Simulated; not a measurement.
GaSb as a honeycomb monolayer: an output whose functional has been blanked. The cell was relaxed beforehand with r2SCAN.

```cif
data_structure
_symmetry_space_group_name_H-M 'P 1'
_symmetry_Int_Tables_number 1
_cell_length_a 4.3261
_cell_length_b 4.3261
_cell_length_c 24.6000
_cell_angle_alpha 90.000
_cell_angle_beta 90.000
_cell_angle_gamma 120.000
_cell_volume 398.71
loop_
_atom_site_label
_atom_site_type_symbol
_atom_site_fract_x
_atom_site_fract_y
_atom_site_fract_z
_atom_site_occupancy
Ga1 Ga 0.33333 0.66667 0.32022 1
Sb1 Sb 0.66667 0.33333 0.34645 1
```
The sheet repeats along a and b alone.

```
scf.n_extra_bands = 4 over 14 filled bands (N_el = 28.0): the run solves 18 bands
Crystal: 2 atoms, lattice volume = 398.711 Å³
Basis set: ecut = 500 eV, 10103 PW (Γ)
Symmetry: 6 space group operations
Space group: P3m1 (ITA 156)
k-points: 7 of 36 (time reversal used)
[warm-up without exact exchange]
SCF 1 stopped early in 5 iterations: F = -10288.928932 eV  dr2 = 2.13e-5
[exact exchange on]
SCF 2 converged in 7 iterations: F = -10288.439489 eV  dr2 = 5.59e-8
hybrid outer 1: dexx = +6.484e-4 eV, tail = 9.23e-7 eV
SCF 3 converged in 4 iterations: F = -10288.439472 eV  dr2 = 1.60e-10
hybrid outer 2: dexx = +1.109e-8 eV, tail = 4.47e-10 eV, Δε = 2.48e-4 eV, ΔF = 2.48e-4 eV/Å
hybrid SCF converged: 2 outer / 11 inner (+5 warm-up)
Free energy (F): -10288.439472 eV
Fermi energy:    -5.373937 eV
--- Forces (eV/Å), atoms counted from 1 ---
  atom   1  Ga      0.00000      0.00000      0.04833
  atom   2  Sb      0.00000      0.00000    -0.04823
--- 2D stress c σ (N/m, compression-positive) ---
       -0.182271       0.000000       0.000000
        0.000000      -0.182271       0.000000
        0.000000       0.000000       0.000000
  P = ½ c Tr σ = -0.1823 N/m
--- Band table (eV; the first three rows and the last of 7) ---
  k-point 0: bands = […, -21.4211, -21.4211, -16.2114, -7.9849, -5.4530, -5.4530, -3.6169, -1.5198, -0.3525, -0.3525]
  k-point 1: bands = […, -21.4233, -21.4160, -15.9367, -8.4055, -6.9060, -5.9470, -2.3259, -1.4155, -0.1251, 0.2868]
  k-point 2: bands = […, -21.4282, -21.4055, -15.1863, -10.4498, -6.6662, -6.5272, -2.8217, -1.8490, 0.4565, 1.2261]
  k-point 6: bands = […, -21.4326, -21.3979, -14.2002, -11.7843, -8.5569, -5.3739, -3.4206, 0.2447, 1.6536, 2.2419]
```

bands.tsv, columns around the gap (it counts bands from 0):
```tsv
# k_distance	band_9	band_10	band_11	band_12	band_13	band_14	band_15	band_16	band_17
# fermi_ev = -5.373937
# [0, 0, 0] at k_distance = 0.000000
# [0.5, 0, 0] at k_distance = 0.838539
# [0.3333333333, 0.3333333333, 0] at k_distance = 1.322669
# levels_relative_to = fermi_ev
0.000	-16.047	-10.838	-2.611	-0.079	-0.079	1.757	3.854	5.021	5.021
0.839	-16.026	-9.187	-6.249	-1.577	-0.568	1.978	3.017	6.669	7.395
1.323	-16.024	-8.826	-6.410	-3.183	0.000	1.953	5.619	7.028	7.616
```
In order the rows are Γ, M, K.

Problem. Which functional gave these numbers?
A. HSE06
B. r2SCAN
C. Hartree-Fock
D. r2SCANh

Solution. D. r2SCANh. The exchange loop shows exact exchange. The cutoff of 500 eV is the one that these potentials recommend for a meta-GGA. With r2SCANh the valence top lies at K and the conduction bottom at Γ, 1.76 eV higher; the smallest vertical gap, at Γ, is 1.84 eV. The stress of a hybrid is loosely converged here. Within one family of functionals the choice rests on the size of the gap and stress, not on a line of the log.

Wall time 38 s on 1 × NVIDIA H100 80GB HBM3 with 2 threads of AMD EPYC 7R13 Processor (Zen 3), on a shared host, load about 4.7 per core; peak host memory 4.2 GiB.

Spin-unpolarised throughout. Whether this structure exists isn't addressed.

No spin-orbit coupling is included; it can move band edges with weight on the heavy atoms by tenths of an eV.

The meshes of the hybrids are coarse, so their gaps aren't converged to the digits shown.
